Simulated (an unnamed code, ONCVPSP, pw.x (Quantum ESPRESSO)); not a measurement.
## molybdenum (Mo): does the ONCV potential hold in the solid?

```json
{
 "Element": "Mo",
 "Generator": "ONCVPSP 4.0.1",
 "Type": "optimised norm-conserving Vanderbilt (ONCV)",
 "Functional": "PBE",
 "Relativity": "scalar-relativistic",
 "Frozen core": "[Ar] 3d10",
 "Valence charge": "14",
 "Reference configuration": "4s2 4p6 4d5 5s1",
 "Partial waves": "4s+5s: rc 1.90 bohr, ncon 5, nbas 8, qcut 4.9 1/bohr, 2 projectors; 4p: rc 1.60 bohr, ncon 4, nbas 7, qcut 9 1/bohr, 2 projectors, debl 0.4 Ha; 4d: rc 2.70 bohr, ncon 3, nbas 8, qcut 5.2 1/bohr, 2 projectors, debl 0.3 Ha",
 "Local potential": "polynomial inside 1.55 bohr (lpopt 4, dvloc0 0 Ha)",
 "Core correction": "Teter function, fcfact 4.75, rcfact 1.7"
}
```

In the p channel the program set the typed energies aside and used -1.414, 0.250 Ha.

Atomic tests: cutoffs needed: 25 Ha and 44 Ha (the cutoffs (Ha) at which the residual kinetic energy of the hardest occupied pseudo-wave falls to 1 and 0.1 mHa per electron); ghost test: no bound ghost flagged; GHOST(+) flagged for s at 383.0 eV; largest excitation error: +169 meV (all-electron minus pseudo) for 4s2 4p6 4d3 5s0, out of 4 test configurations.

Crystal test: fcc Mo in pw.x 7.5, no spin, 14³ k-points, Fermi–Dirac smearing 0.01 Ry, cutoffs 105/420 Ry. The reference is all-electron LAPW (unnamed code) with the same functional, mesh and smearing; V0 and B0 come from Birch–Murnaghan fits to the pressures at five volumes. Errors are pseudo minus all-electron; Δ is the rms difference of the E(V) curves that follow from these fits, minima aligned, over ±6 % about the mean V0. Mesh and smearing are coarse, so the numbers serve the comparison and aren't converged zero-temperature values; the lattice is a test structure that the element need not adopt.

All-electron: a0 = 4.005 Å (V0 = 16.06 Å³/atom), B0 = 235.3 GPa.

**Question.** How far does the potential miss the all-electron equation of state?

**Answer.** mean pressure error (GPa): +1.06; a0 (Å): 4.011; a0 error (%): +0.15; B0 error (%): -1.8; Δ (meV/atom): 3.7.

```json
{"V (Å³/atom)": "15.226", "P all-electron (GPa)": "13.93", "P pseudo (GPa)": "14.94"}
{"V (Å³/atom)": "15.626", "P all-electron (GPa)": "6.76", "P pseudo (GPa)": "7.83"}
{"V (Å³/atom)": "16.027", "P all-electron (GPa)": "0.44", "P pseudo (GPa)": "1.52"}
{"V (Å³/atom)": "16.428", "P all-electron (GPa)": "-5.13", "P pseudo (GPa)": "-4.06"}
{"V (Å³/atom)": "16.828", "P all-electron (GPa)": "-10.04", "P pseudo (GPa)": "-9.00"}
```

**Question.** At the middle volume, how do free energy and pressure move when the wave cutoff is lowered (ecutrho kept at four times it)?

**Answer.**

```tsv
cutoff (Ry)	shift of F (meV/atom)	shift of P (GPa)
47	+294.5	-12.12
63	+51.9	-1.37
84	+11.0	-0.58
```

The run at the middle volume (104 k-points, 8 iterations) took about 58 s on one core of a shared host (Intel(R) Xeon(R) Processor @ 2.60GHz, 24 threads, 32 GiB, load 19).
